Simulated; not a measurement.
Structure: an ordered 8-atom cell of B4Sb3N on the zincblende lattice (I-42m), at its r2SCAN minimum. The symmetry is I-42m (No. 121, tetragonal); a = 4.919 Å, c = 9.453 Å in the conventional setting, 14.30 Å³ an atom. Around N lie 4 B at 1.62 Å; around B lie 1 N at 1.62 Å and 3 Sb at 2.26–2.42 Å; around Sb lie 4 B at 2.26 Å; around Sb lie 4 B at 2.42 Å.

```xyz
8
Lattice="-2.4596 2.4596 4.7265 2.4596 -2.4596 4.7265 2.4596 2.4596 -4.7265" Properties=species:S:1:pos:R:3 pbc="T T T"
N     0.0000    0.0000    0.0000
B     1.5611    1.5611    3.7242
Sb    2.4596    0.0000    2.3633
B    -1.5611    1.5611    5.7288
Sb    0.0000    0.0000    4.7265
B     0.8985    0.8985   -1.0023
Sb    0.0000    2.4596    2.3633
B     1.5611   -1.5611    5.7288
```

4 runs of the program on this cell differ in the functional (and in the settings that go with it). Levels are in eV from each run's valence top; v1 is the last filled band, c1 the first empty one.

Run A, mean stress 0.0 GPa (compression positive):
```tsv
point	v5	v3	v1	c1	c2	c3
Γ	-3.24	-0.74	-0.21	0.77	1.19	3.41
X	-2.05	-0.92	0.00	0.75	2.97	3.95
P	-2.52	-1.10	-0.24	1.28	2.45	4.61
N	-3.41	-2.33	-0.66	2.50	3.56	3.83
```

Run B, mean stress -2.4 GPa (compression positive):
```tsv
point	v5	v3	v1	c1	c2	c3
Γ	-3.40	-0.86	-0.35	1.09	1.51	3.98
X	-2.17	-1.04	0.00	1.14	3.44	4.46
P	-2.65	-1.14	-0.32	1.68	2.92	5.09
N	-3.63	-2.47	-0.71	2.86	4.07	4.24
```

Run C, mean stress +1.2 GPa (compression positive):
```tsv
point	v5	v3	v1	c1	c2	c3
Γ	-3.10	-0.75	-0.22	0.52	0.98	3.07
X	-1.98	-0.89	0.00	0.59	2.63	3.59
P	-2.42	-1.06	-0.21	1.08	2.16	4.25
N	-3.23	-2.26	-0.66	2.25	3.26	3.49
```

Run D, mean stress -2.5 GPa (compression positive):
```tsv
point	v5	v3	v1	c1	c2	c3
Γ	-3.45	-0.89	-0.36	1.75	2.18	4.66
X	-2.20	-1.08	0.00	1.79	4.12	5.14
P	-2.70	-1.16	-0.34	2.35	3.59	5.78
N	-3.70	-2.53	-0.72	3.52	4.77	4.93
```

Q: Match the runs to PBE, r2SCAN, HSE06, PBE0.

A: A is r2SCAN, B is HSE06, C is PBE, D is PBE0. In order of the gap: PBE 0.46, r2SCAN 0.67, HSE06 1.01, PBE0 1.66 eV. The stress vanishes for r2SCAN, which relaxed the cell.

The cell comes from a prototype generator: it can be a known phase or a hypothetical one. Spin polarisation is off.

Spin-orbit coupling is left out, which matters wherever the heavy atoms make up the band edges.

The program warns that its thresholds are loose for a hybrid's stress.

The meshes of the hybrids are coarse, so their gaps aren't converged to the digits shown.

Wall-clock times with 8 atoms in the input: PBE band structure, 13 s; r2SCAN single point, 16 s; r2SCAN relaxation, 31 s; PBE relaxation, 64 s; PBE0 single point, 1.7 min; HSE06 single point, 1.7 min. They ran on 4 threads of Arm Neoverse V1. Launch command: `dft run input.yaml --threads 4 --pin off --max-ram 6451MiB --backend cpu --events-out ev --progress --plain --runs-dir out`. Each time covers all that its run computed. The hosts were shared with other jobs. The program was a development build.
